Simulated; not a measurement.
# VF2: the cost of one run

Method: DFT PBE+U, scalar-relativistic, plane waves, PAW.

6 further runs of the same task are left out: 1 that didn't finish, 5 set aside as unsound or not needed.

### Step 1. The system as given

Symmetry: P4_2/mnm, No. 136, tetragonal system. Conventional cell: a = 4.482 Å, b = 4.482 Å, c = 3.026 Å, α = 90.00°, β = 90.00°, γ = 90.00°. Around V (site symmetry mmm) lie 6 O at 1.89 to 1.98 Å. O (site symmetry m2m) is surrounded by 3 V at 1.89 to 1.98 Å.

Coordinates:

```cif
data_structure
_symmetry_space_group_name_H-M 'P4_2/mnm'
_symmetry_Int_Tables_number 136
_cell_length_a 4.4819
_cell_length_b 4.4819
_cell_length_c 3.0258
_cell_angle_alpha 90.000
_cell_angle_beta 90.000
_cell_angle_gamma 90.000
_cell_volume 60.78
loop_
_atom_site_label
_atom_site_type_symbol
_atom_site_symmetry_multiplicity
_atom_site_Wyckoff_symbol
_atom_site_fract_x
_atom_site_fract_y
_atom_site_fract_z
_atom_site_occupancy
V1 V 2 b 0.00000 0.00000 0.50000 1
O1 O 4 g 0.29895 0.29895 0.50000 1
```

It goes back to an entry of the Materials Project, which need not be the stable form.

This cell was relaxed beforehand with the same method: volume 10.13 Å³/atom, gap on the mesh 0.88 eV, site moments up to 0.9 μB.

### Step 2. Swap O → F

VF2 starts from the relaxed positions of VO2, with all lengths scaled by 0.960, a guess from tabulated radii. Atoms that may carry a moment start with parallel spins.

### Step 3. Probe: one point at the start (VF2)

File input.yaml:

```yaml
crystal:
  lattice:
    - [4.3015059831, 0.0, 0.0]
    - [0.0, 4.3019265717, 0.0]
    - [0.0, 0.0, 2.9041721523]
  atoms:
    - { symbol: V, position: [0.0, 0.0, 0.5], spin: 2.0 }
    - { symbol: V, position: [0.5, 0.5, 0.0], spin: 2.0 }
    - { symbol: F, position: [0.2989318649, 0.2989729264, 0.5] }
    - { symbol: F, position: [0.7010681351, 0.7010270736, 0.5] }
    - { symbol: F, position: [0.2010681351, 0.7989729264, 0.0] }
    - { symbol: F, position: [0.7989318649, 0.2010270736, 0.0] }
basis:
  ecutwfc: 420
kpoints:
  mp_grid: { grid: [4, 4, 6] }
hamiltonian:
  xc: pbe
  hubbard: { sites: [{ species: V, l: d, u_eff: 3.25 }] }
scf:
  occupations: { method: gaussian, width: 0.1 }
  lower_state_search: "off"
output:
  forces: true
  stress: true
  eigenvalues: true
  populations: true
magnetization:
  spin_polarized: true
```

Command:

```console
$ dft run input.yaml --threads 1 --pin off --max-ram 2560MiB --backend cpu --events-out ev --progress --plain --runs-dir out
```

Q: Estimate wall time and peak memory on 1 thread of Arm Neoverse V2, shared host.

About 12 s, with a peak of 0.42 GiB.
